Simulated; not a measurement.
Be started in the widest void in cubic perovskite BaZrO3, 41 atoms, charge 0

The calculation used DFT, PBEsol, PAW, plane waves.

Command:

```sh
dft run in.yaml --threads 8 --pin off --max-ram 118750MiB --runs-dir r --events-out ev --progress --plain --backend cuda --devices 0, --max-vram 170GiB
```

The input less its lattice and atoms (starting moments on atoms near the defect: 2 μB in all):

```yaml
crystal:
  symmetry: { detect: false }
kpoints:
  mp_grid: { grid: [1, 1, 1], shift: [0.25, 0.25, 0.25] }
hamiltonian:
  xc: pbesol
magnetization:
  spin_polarized: true
scf:
  occupations: { method: fermi_dirac, width: 0.01 }
relax:
  f_tol: 0.03
  max_steps: 80
  escape_saddle: false
  adjacent_minimum: "off"
output:
  forces: true
  eigenvalues: true
  populations: true
```

Start:

```
Ba Zr O Be
1.0
     8.36196    0.00000    0.00000
     0.00000    8.36196    0.00000
     0.00000    0.00000    8.36196
Ba Zr O Be
8 8 24 1
Direct
  0.99995 0.00069 0.00320
  0.99707 0.00001 0.49773
  0.99953 0.50060 0.99596
  0.99709 0.50227 0.49584
  0.50025 0.99810 0.00042
  0.50675 0.99710 0.49827
  0.50415 0.50188 0.00205
  0.50407 0.49910 0.50320
  0.25179 0.24940 0.24956
  0.25279 0.25323 0.74668
  0.24851 0.75448 0.25055
  0.24585 0.74917 0.75278
  0.75078 0.25206 0.25278
  0.75432 0.25018 0.75096
  0.75259 0.74753 0.25196
  0.74664 0.75072 0.75279
  0.25270 0.24469 0.99650
  0.24887 0.25206 0.50245
  0.25286 0.74976 0.00256
  0.25325 0.75060 0.49807
  0.75091 0.24810 0.00373
  0.74916 0.25266 0.50031
  0.75144 0.74775 0.99988
  0.75007 0.75232 0.49990
  0.99908 0.24523 0.25166
  0.99829 0.25025 0.74682
  0.99799 0.74989 0.24864
  0.99755 0.75174 0.74989
  0.49683 0.25281 0.25501
  0.49879 0.24849 0.74827
  0.50310 0.74855 0.25162
  0.49694 0.74810 0.75549
  0.24942 0.00359 0.25096
  0.25062 0.99884 0.75254
  0.24885 0.49966 0.24638
  0.24294 0.49861 0.74572
  0.75035 0.99788 0.24800
  0.74755 0.99928 0.74911
  0.75256 0.49726 0.25187
  0.74902 0.50061 0.74707
  0.25229 0.50103 0.49506
```

Steps:

```tsv
step	energy less the first (eV)	largest force component (eV/Å)
start	0.000	6.267
1	-2.447	2.850
2	-3.821	1.103
3	-4.183	0.851
4	-4.309	0.207
5	-4.336	0.165
6	-4.360	0.223
7	-4.442	0.643
8	-4.535	1.138
9	-4.742	1.639
10	-5.055	1.185
11	-5.371	1.094
12	-5.442	0.920
13	-5.448	0.389
14	-5.502	0.256
15	-5.516	0.031
16	-5.518	0.034
17	-5.519	0.022
```

A structure on the way, about -3.82 eV from the start:

```
Ba Zr O Be
1.0
     8.36196    0.00000    0.00000
     0.00000    8.36196    0.00000
     0.00000    0.00000    8.36196
Ba Zr O Be
8 8 24 1
Direct
  0.99443 0.00014 0.00165
  0.99643 0.99983 0.49954
  0.99753 0.50131 0.99682
  0.95093 0.50108 0.50211
  0.50560 0.99992 0.00023
  0.50622 0.99991 0.49887
  0.50512 0.50135 0.00220
  0.54986 0.49853 0.50211
  0.25086 0.24669 0.24567
  0.25235 0.24778 0.75108
  0.25066 0.75382 0.24775
  0.24863 0.75430 0.75427
  0.75092 0.24895 0.24962
  0.75219 0.24721 0.75329
  0.75055 0.75275 0.24794
  0.74859 0.75155 0.75279
  0.25151 0.24953 0.00028
  0.25171 0.27541 0.50029
  0.25066 0.74797 0.99974
  0.24921 0.72601 0.49828
  0.75027 0.24936 0.00216
  0.75055 0.24980 0.50172
  0.75069 0.74771 0.99868
  0.74896 0.75207 0.49847
  0.00033 0.24773 0.25239
  0.99901 0.24809 0.74906
  0.00070 0.74996 0.24920
  0.99953 0.74980 0.74917
  0.49917 0.25281 0.25445
  0.49982 0.25003 0.74968
  0.50058 0.74915 0.25053
  0.49847 0.74646 0.75255
  0.25061 0.00102 0.25266
  0.24930 0.99832 0.74832
  0.25132 0.50166 0.27192
  0.24242 0.49893 0.72446
  0.74956 0.00066 0.24903
  0.74704 0.99825 0.74964
  0.75261 0.50054 0.25025
  0.74837 0.49821 0.74968
  0.25035 0.50168 0.49370
```

End:

```
Ba Zr O Be
1.0
     8.36196    0.00000    0.00000
     0.00000    8.36196    0.00000
     0.00000    0.00000    8.36196
Ba Zr O Be
8 8 24 1
Cartesian
  8.2798 8.3565 8.3481
  8.2293 0.0057 4.2139
  8.3119 4.1861 0.0334
  8.0111 4.1763 4.3124
  4.2380 0.0430 8.3198
  4.2787 0.0447 4.1843
  4.2333 4.2168 0.0335
  4.5345 4.2710 4.3191
  2.0725 1.9880 2.0153
  2.0898 2.1356 6.2645
  2.0839 6.3763 2.0213
  2.0928 6.2449 6.2563
  6.2549 2.0845 2.1040
  6.2688 2.0751 6.3354
  6.2704 6.2992 2.1062
  6.2760 6.3047 6.3369
  2.0609 1.7933 8.3444
  2.1286 2.7956 4.1210
  2.1244 6.5526 8.3474
  2.0521 5.5682 4.1203
  6.2549 2.1459 0.0393
  6.2234 2.0787 4.2221
  6.2137 6.2549 0.0394
  6.2952 6.3506 4.2144
  0.0126 2.0723 2.1286
  0.0113 2.0601 6.2373
  0.0147 6.2519 2.0780
  0.0112 6.2098 6.2990
  4.1559 1.9720 2.0627
  4.1788 2.0168 6.2711
  4.1627 6.3079 2.1521
  4.1901 6.2394 6.2269
  2.0464 8.3491 2.5146
  2.0939 8.3355 5.8704
  2.1370 4.1629 1.8969
  2.1246 4.1680 6.6587
  6.3380 0.0076 2.0823
  6.3377 8.3562 6.3613
  6.2726 4.1823 2.1751
  6.2923 4.1711 6.3323
  2.1011 4.1783 3.4386
```

Self-consistency was reached.

Time: 24 s of wall time on one NVIDIA GB200 with 8 processor threads, on a host shared with other runs; peak host memory 1.8 GiB.

**Question.** How much energy did the relaxation gain, and which atom moved most?

**Answer.** 5.52 eV in 17 steps, from a start with small random displacements (neighbours that lie too close to an added atom are first pushed off) (the gain also holds any tilting of the ideal host); atom 20 (O) moved 0.71 Å, the median atom 0.09 Å (drift of the whole cell removed).

The moment started at 2 μB and ended at 0.0 μB; no other spin state is shown. The program warned that the state may not be the lowest. The one k point has no symmetry partners, which can distort the end along one axis.
